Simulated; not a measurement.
Relaxed sheet of LaSb:

```yaml
crystal:
  lattice:
    - [5.29342, 0.00000, 0.00000]
    - [-2.64671, 4.58423, 0.00000]
    - [0.00000, 0.00000, 28.00000]
  periodic: [true, true, false]
  atoms:
    - { symbol: La, position: [0.33333, 0.66667, 0.50017] }
    - { symbol: Sb, position: [0.66667, 0.33333, 0.49983] }
```

Computed with DFT PBE+D3(BJ), scalar-relativistic, plane waves, PAW. Cutoff 420 eV; k points 6×6×1 on the computed 2-atom cell (Γ-centred); Gaussian smearing, width 0.02 eV; no spin polarisation. The sheet is isolated along c (Coulomb cut-off).

Atoms relax at each strain; gaps are the least on the k mesh and, where one was run, the band path; stress is positive in compression. Unstrained, the thickness is 0.010 Å; its gap was read on the k mesh alone and doesn't compare with the rows, so it is left out.

Under biaxial strain:

```csv
strain (%),ΔE (meV/cell),σxx (N/m),σyy (N/m),gap,thickness (Å)
-4,?,?,?,?,?
-2,17.2,0.48,0.48,1.30 eV,0.434
+2,32.2,-0.99,-0.99,1.43 eV,0.010
+4,119.3,-1.76,-1.76,1.43 eV,0.010
+7,331.8,-2.61,-2.61,1.29 eV,0.010
```

Q: Fill in the missing row.

A: ΔE (meV/cell): 53.9, σxx (N/m): 0.76, σyy (N/m): 0.76, gap: 1.13 eV, thickness (Å): 0.674.

Spin-orbit coupling is left out, which matters for the bands of heavy elements. Empty f levels come out too low without a Hubbard U and can form the conduction band's edge or flat bands above it. The sheet is a generated trial structure of the honeycomb type, which may not exist.

Wall times with 2 atoms in the input, where recorded: PBE+D3(BJ) relaxation (5 runs), 3.4 to 11 s each; PBE+D3(BJ) cell relaxation, 9.3 s. They ran on 8 threads of Intel Xeon 6975P-C (Granite Rapids). Launch command: `dft run input.yaml --threads 8 --pin off --max-ram 14336MiB --backend cpu --events-out ev --progress --plain --runs-dir out`. This isn't a like-for-like benchmark. The hosts were shared with other jobs. The program was a development build.
